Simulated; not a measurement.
# Structure optimisation: nickel, dhcp

Method: DFT, revPBE, plane waves (420 eV) with PAW, scalar-relativistic. (PAW data from PBE, frozen cores regenerated.)

k-point mesh 14×14×4, Fermi-Dirac smearing 0.1 eV, no spin polarisation. Cell and atoms relax.

Starting structure:

```yaml
crystal:
  lattice:
    - [2.491755966, 0.0, 0.0]
    - [-1.245877983, 2.1579239666, 0.0]
    - [0.0, 0.0, 8.138074985]
  atoms:
    - { symbol: Ni, position: [0.0, 0.0, 0.0] }
    - { symbol: Ni, position: [0.0, 0.0, 0.5] }
    - { symbol: Ni, position: [0.3333333333, 0.6666666667, 0.25] }
    - { symbol: Ni, position: [0.6666666667, 0.3333333333, 0.75] }
hamiltonian:
  xc: revpbe
  pseudopotentials:
    kind: paw
    paw:
      Ni: "pseudopotentials/Ni.paw"
basis:
  ecutwfc: 420
  fft_grid_basis: typed
kpoints:
  mp_grid: { grid: [14, 14, 4], shift: [0, 0, 0] }
magnetization:
  spin_polarized: false
scf:
  occupations: { method: fermi_dirac, width: 0.1 }
relax:
  max_steps: 60
  f_tol: 0.01
  cell: {}
```

**Question.** The pressure at the start is 2.8 GPa. By how much does the volume change?

**Answer.** From 10.94 to 11.10 Å³ per atom, 1.4 %. The final cell has a = 2.501 Å, c = 8.195 Å (c/a = 3.276).

**Question.** How much energy does the relaxation gain?

**Answer.** 1.4 meV per atom.

Path of the relaxation (the plane waves are chosen anew near the end, which can shift the energy a little):

```json
{"step": "0", "E − E(final) (meV/atom)": "1.39", "V (Å³/atom)": "10.940", "P (GPa)": "2.76", "max force (eV/Å)": "0.000"}
{"step": "1", "E − E(final) (meV/atom)": "0.39", "V (Å³/atom)": "11.018", "P (GPa)": "1.37", "max force (eV/Å)": "0.000"}
{"step": "2", "E − E(final) (meV/atom)": "0.06", "V (Å³/atom)": "11.096", "P (GPa)": "0.03", "max force (eV/Å)": "0.000"}
{"step": "3", "E − E(final) (meV/atom)": "0.06", "V (Å³/atom)": "11.098", "P (GPa)": "0.00", "max force (eV/Å)": "0.000"}
{"step": "4", "E − E(final) (meV/atom)": "0.00", "V (Å³/atom)": "11.098", "P (GPa)": "-0.02", "max force (eV/Å)": "0.000"}
```

Spin polarisation is off here; a magnetic state may lie lower.

Cost: the revPBE relaxation behind this (4 atoms in its input) took 15 s of wall time on 2 threads of Arm Neoverse V2. The host was shared with other jobs. The program was a development build.
